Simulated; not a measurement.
All numbers below come from DFT PBE, scalar-relativistic, plane waves, PAW. Several structures of SiP5 were relaxed, and the powder pattern of one of them was computed from 10° to 70° in 2θ (λ = 1.5406 Å; lines under 1 % are left out).

Cu Kα1 powder pattern (kinematic, no thermal factors).
```json
{"2θ (°)": "12.54", "relative intensity": "10"}
{"2θ (°)": "25.23", "relative intensity": "6"}
{"2θ (°)": "38.18", "relative intensity": "26"}
{"2θ (°)": "38.25", "relative intensity": "25"}
{"2θ (°)": "42.91", "relative intensity": "100"}
{"2θ (°)": "46.32", "relative intensity": "1"}
{"2θ (°)": "50.43", "relative intensity": "8"}
{"2θ (°)": "51.81", "relative intensity": "4"}
{"2θ (°)": "55.16", "relative intensity": "12"}
{"2θ (°)": "60.41", "relative intensity": "4"}
{"2θ (°)": "66.15", "relative intensity": "3"}
{"2θ (°)": "69.01", "relative intensity": "17"}
```

Task: Which structure gives it?
A.

```cif
data_structure
_symmetry_space_group_name_H-M 'P-31m'
_symmetry_Int_Tables_number 162
_cell_length_a 5.8489
_cell_length_b 5.8489
_cell_length_c 8.6735
_cell_angle_alpha 90.000
_cell_angle_beta 90.000
_cell_angle_gamma 120.000
_cell_volume 256.96
loop_
_atom_site_label
_atom_site_type_symbol
_atom_site_symmetry_multiplicity
_atom_site_Wyckoff_symbol
_atom_site_fract_x
_atom_site_fract_y
_atom_site_fract_z
_atom_site_occupancy
Si1 Si 2 e 0.00000 0.00000 0.15540 1
P1 P 4 h 0.33333 0.66667 0.82229 1
P2 P 6 k 0.00000 0.66978 0.69443 1
```

B.

```cif
data_structure
_symmetry_space_group_name_H-M 'P-6m2'
_symmetry_Int_Tables_number 187
_cell_length_a 2.7198
_cell_length_b 2.7198
_cell_length_c 14.1052
_cell_angle_alpha 90.000
_cell_angle_beta 90.000
_cell_angle_gamma 120.000
_cell_volume 90.36
loop_
_atom_site_label
_atom_site_type_symbol
_atom_site_symmetry_multiplicity
_atom_site_Wyckoff_symbol
_atom_site_fract_x
_atom_site_fract_y
_atom_site_fract_z
_atom_site_occupancy
Si1 Si 1 a 0.00000 0.00000 0.00000 1
P1 P 2 i 0.66667 0.33333 0.85325 1
P2 P 2 g 0.00000 0.00000 0.65228 1
P3 P 1 f 0.66667 0.33333 0.50000 1
```

C.

```cif
data_structure
_symmetry_space_group_name_H-M 'P-3m1'
_symmetry_Int_Tables_number 164
_cell_length_a 3.4391
_cell_length_b 3.4391
_cell_length_c 25.2665
_cell_angle_alpha 90.000
_cell_angle_beta 90.000
_cell_angle_gamma 120.000
_cell_volume 258.80
loop_
_atom_site_label
_atom_site_type_symbol
_atom_site_symmetry_multiplicity
_atom_site_Wyckoff_symbol
_atom_site_fract_x
_atom_site_fract_y
_atom_site_fract_z
_atom_site_occupancy
Si1 Si 2 c 0.00000 0.00000 0.95351 1
P1 P 2 d 0.66667 0.33333 0.91195 1
P2 P 2 d 0.33333 0.66667 0.73838 1
P3 P 2 c 0.00000 0.00000 0.69249 1
P4 P 2 d 0.66667 0.33333 0.61796 1
P5 P 2 d 0.33333 0.66667 0.57201 1
```

Result: B. Its strongest line, at 2θ = 42.91°, has d = λ/(2 sin θ) = 2.106 Å and is the (1 0 3) reflection of the conventional P-6m2 cell with a = 2.720 Å, c = 14.105 Å. The others have their strongest lines at 32.3° (A); 10.5° (C).

The cells needn't be stable.
